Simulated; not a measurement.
A simulated pattern of a form of BiSb4. Kinematic powder pattern with Cu Kα radiation (1.5418 Å), neutral-atom form factors and the Lorentz–polarisation factor, no thermal motion; peaks from 8° to 90° over 1 % of the strongest.

```csv
2θ (°),d (Å),I (%)
9.71,9.105,3.2
23.36,3.808,2.2
24.04,3.702,2.7
26.60,3.351,2.0
28.38,3.145,100
32.69,2.739,2.1
40.51,2.227,38
40.63,2.220,38
50.09,1.821,6.8
50.31,1.814,20
58.03,1.589,1.2
58.72,1.572,13
66.39,1.408,17
66.57,1.405,18
73.60,1.287,6.3
73.86,1.283,13
73.94,1.282,6.6
87.64,1.113,4.2
87.96,1.110,4.4
```

The cell is a computed one, relaxed with DFT PBE, scalar-relativistic, plane waves, PAW, from a structure search; it needn't be the ground state.

Q: Give the space group, the cell and the sites.

A: Space group R-3m (No. 166), trigonal, a = 4.441 Å, c = 27.315 Å. Sb on its first site has 3 Sb at 3.11 Å and 3 Bi at 3.19 Å; Sb on its second site has 6 Sb at 3.11–3.12 Å; Bi is surrounded by 6 Sb at 3.19 Å.

```cif
data_structure
_symmetry_space_group_name_H-M 'R-3m:H'
_symmetry_Int_Tables_number 166
_cell_length_a 4.4406
_cell_length_b 4.4406
_cell_length_c 27.3146
_cell_angle_alpha 90.000
_cell_angle_beta 90.000
_cell_angle_gamma 120.000
_cell_volume 466.45
loop_
_atom_site_label
_atom_site_type_symbol
_atom_site_symmetry_multiplicity
_atom_site_Wyckoff_symbol
_atom_site_fract_x
_atom_site_fract_y
_atom_site_fract_z
_atom_site_occupancy
Sb1 Sb 6 c 0.66667 0.33333 0.73633 1
Sb2 Sb 6 c 0.00000 0.00000 0.80071 1
Bi1 Bi 3 a 0.00000 0.00000 0.00000 1
```

This is the computed cell; others can give like lines.

Run time: one of the runs behind this, the PBE cell relaxation (5 atoms in its input), took 4.5 min on one thread of Arm Neoverse V2, with a peak memory of 1 GiB. The command was `dft run input.yaml --threads 1 --pin off --max-ram 2560MiB --backend cpu --events-out ev --progress --plain --runs-dir out`. The host was shared, so the time is rough. The program was a development build.
